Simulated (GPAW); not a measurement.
AlO in GPAW: the effect of functional

Crystal: AlO.

```
CELL_PARAMETERS angstrom
2.76919 0.00000 0.00000
0.00000 2.76919 0.00000
0.00000 0.00000 2.76919
ATOMIC_POSITIONS crystal
Al 0.50000 0.50000 0.50000
O 0.00000 0.00000 0.00000
```

The cell was built by a generator and needn't be a form met in nature.

Alike in all runs:

```yaml
Program: GPAW 26.7.0
Task: relaxation of cell and atoms
Cutoff: 800 eV
Basis: pw
k_mesh: 8 × 8 × 8
Occupations: fermi-dirac, width 0.05 eV
Spin: no spin polarisation
```

Each run relaxes the cell or the atoms first.

| functional | potentials or basis | relaxed volume (Å³/atom) |
| --- | --- | --- |
| LDA | the program's PAW data sets (release 1.2.1) made for this functional | ? |
| PBE | GPAW PAW data sets (gpaw-data 1.2.1) | 10.62 |
| PBEsol | PAW data sets generated in the run's folder for this functional | 10.28 |
| BLYP | PAW data sets generated in the run's folder for this functional | 10.99 |
| AM05 | PAW data sets generated in the run's folder for this functional | 10.28 |
| SCAN | GPAW PAW data sets (gpaw-data 1.2.1) | 10.26 |
| TPSS | GPAW PAW data sets (gpaw-data 1.2.1) | 10.41 |
| RPBE | the program's PAW data sets (release 1.2.1) made for this functional | 10.88 |
| PW91 | PAW data sets generated in the run's folder for this functional | 10.62 |

Task: What does the run with functional LDA give?

Result: Relaxed volume 9.99 Å³/atom.

Caveats: the real-space grid changes only in steps as the cell moves; an odd number of electrons without spin polarisation forces a metal; a magnetic or distorted state may lie lower; the relaxation stopped at its first step, so nothing moved (some runs); the PAW data sets were made with another functional, which shifts forces and pressure a little (some runs).

Time and hardware: 9 timed runs behind this (inputs of 2 atoms) took 7.2 to 94 s of wall time each (median 19 s), on one thread of Arm Neoverse V2. Among them: PBE cell relaxation, 7.2 s; BLYP cell relaxation, 16 s; RPBE cell relaxation, 17 s; AM05 cell relaxation, 20 s; LDA cell relaxation, 24 s; SCAN cell relaxation, 94 s. Each time covers all that its run computed. The hosts were shared with other jobs.
